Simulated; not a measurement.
Elements on the sites of an ideal hcp lattice, at a guessed lattice constant:

```
Co Pd
1.0
     2.66410   -4.61435    0.00000
     2.66410    4.61435    0.00000
     0.00000    0.00000    8.52511
Co Pd
8 8
Direct
  0.83333 0.16667 0.12500
  0.83333 0.16667 0.62500
  0.33333 0.66667 0.12500
  0.66667 0.33333 0.37500
  0.66667 0.33333 0.87500
  0.66667 0.83333 0.37500
  0.16667 0.83333 0.37500
  0.16667 0.83333 0.87500
  0.33333 0.16667 0.12500
  0.33333 0.16667 0.62500
  0.33333 0.66667 0.62500
  0.83333 0.66667 0.12500
  0.83333 0.66667 0.62500
  0.16667 0.33333 0.37500
  0.16667 0.33333 0.87500
  0.66667 0.83333 0.87500
```

Cell and atoms were relaxed without symmetry on coarser meshes and computed once more. Theory: DFT PBE, scalar-relativistic, plane waves, PAW.

Plane waves to 420 eV, a k mesh through Γ of 7×7×4 on the computed 16-atom cell and Gaussian smearing (0.10 eV); collinear spin from starting moments 2.18 2.2 2.18 2.2 2.24 2.16 2.21 2.24 0.42 0.41 0.38 0.41 0.41 0.41 0.42 0.42 μB.

The relaxation ran on 3×3×2 (shifted) k points with a smearing of 0.1 eV, from sites shaken by 0.02 Å.

Task: What does the relaxation give?

Result: A volume of 13.36 Å³/atom and no gap on the mesh. It lies 0.07 eV/atom above the elements' standard states (static lattices, no corrections for gases). The atoms leave their sites by 0.08 Å (root mean square) and 0.12 Å at most, and the cell stretches by up to 0.9 % at fixed volume. One magnetic start was tried.

```yaml
crystal:
  lattice:
    - [2.67427, -4.63429, 0.03023]
    - [2.67385, 4.63405, -0.00573]
    - [0.03920, -0.03322, 8.62765]
  atoms:
    - { symbol: Co, position: [0.82282, 0.15913, 0.13302] }
    - { symbol: Co, position: [0.82709, 0.17112, 0.62112] }
    - { symbol: Co, position: [0.33827, 0.67466, 0.13237] }
    - { symbol: Co, position: [0.66106, 0.30885, 0.37708] }
    - { symbol: Co, position: [0.68078, 0.34261, 0.86997] }
    - { symbol: Co, position: [0.65416, 0.84228, 0.36832] }
    - { symbol: Co, position: [0.18647, 0.83664, 0.36986] }
    - { symbol: Co, position: [0.16098, 0.82337, 0.87921] }
    - { symbol: Pd, position: [0.34163, 0.16169, 0.12118] }
    - { symbol: Pd, position: [0.33350, 0.16854, 0.62873] }
    - { symbol: Pd, position: [0.33155, 0.67319, 0.62067] }
    - { symbol: Pd, position: [0.83677, 0.66100, 0.13526] }
    - { symbol: Pd, position: [0.83293, 0.67265, 0.61282] }
    - { symbol: Pd, position: [0.15843, 0.32603, 0.36962] }
    - { symbol: Pd, position: [0.15980, 0.33923, 0.88351] }
    - { symbol: Pd, position: [0.66680, 0.84145, 0.88198] }
```

The final mesh leaves forces up to 0.09 eV/Å and stresses up to 0.9 GPa: the relaxation ran on a coarser mesh, so the cell's shape, its bonds and its energy belong partly to that mesh.

Cost: 2 runs of about 43 core-minutes in all (earlier runs that led there not counted), on Intel Xeon Platinum 8375C (Ice Lake) (shared hosts).